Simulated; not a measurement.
## Lattice vibrations of BAs at Γ

Method: DFT PBE, scalar-relativistic, plane waves, PAW. Cutoff 420 eV, 12×12×12 k-points (Γ-centred), fixed occupations. No spin polarisation. Phonons by linear response, acoustic sum rule imposed.

Relaxed structure:
```yaml
crystal:
  lattice:
    - [1.69454, 0.97834, 8.37569]
    - [-1.69454, 0.97834, 8.37569]
    - [0.00000, -1.95668, 8.37569]
  atoms:
    - { symbol: B, position: [0.76420, 0.76420, 0.76420] }
    - { symbol: B, position: [0.54131, 0.54131, 0.54131] }
    - { symbol: B, position: [0.31936, 0.31936, 0.31936] }
    - { symbol: As, position: [0.68064, 0.68064, 0.68064] }
    - { symbol: As, position: [0.23587, 0.23587, 0.23587] }
    - { symbol: As, position: [0.45863, 0.45863, 0.45863] }
```

The cell was found from a structure generator's guess, not taken from experiment.

**Question.** Is this structure stable against zone-centre distortions?

**Answer.** Yes, at Γ: no optical mode is imaginary. Strains and other wave vectors aren't tested by this run.

**Question.** List the optical modes at Γ without the LO field (i marks imaginary ones).

**Answer.**
```
frequency (THz)  degeneracy  IR intensity of the level ((D/Å)²/amu)
           3.67           2                                    0.00
           3.79           2                                    0.00
           7.93           1                                    0.00
           8.02           1                                    0.00
          19.50           2                                    0.01
          19.71           2                                    0.00
          20.03           1                                    1.07
          20.28           1                                    0.18
          20.28           2                                    3.06
          20.69           1                                    0.34
```

Run time: the PBE phonon run behind this took 26 min of wall time on 4 threads of Arm Neoverse V1, with a peak memory of 5.5 GiB. The command was `dft run input.yaml --threads 4 --pin off --max-ram 8192MiB --backend cpu --events-out ev --progress --plain --runs-dir out`. The host was shared, so the time is rough. The program was a development build.
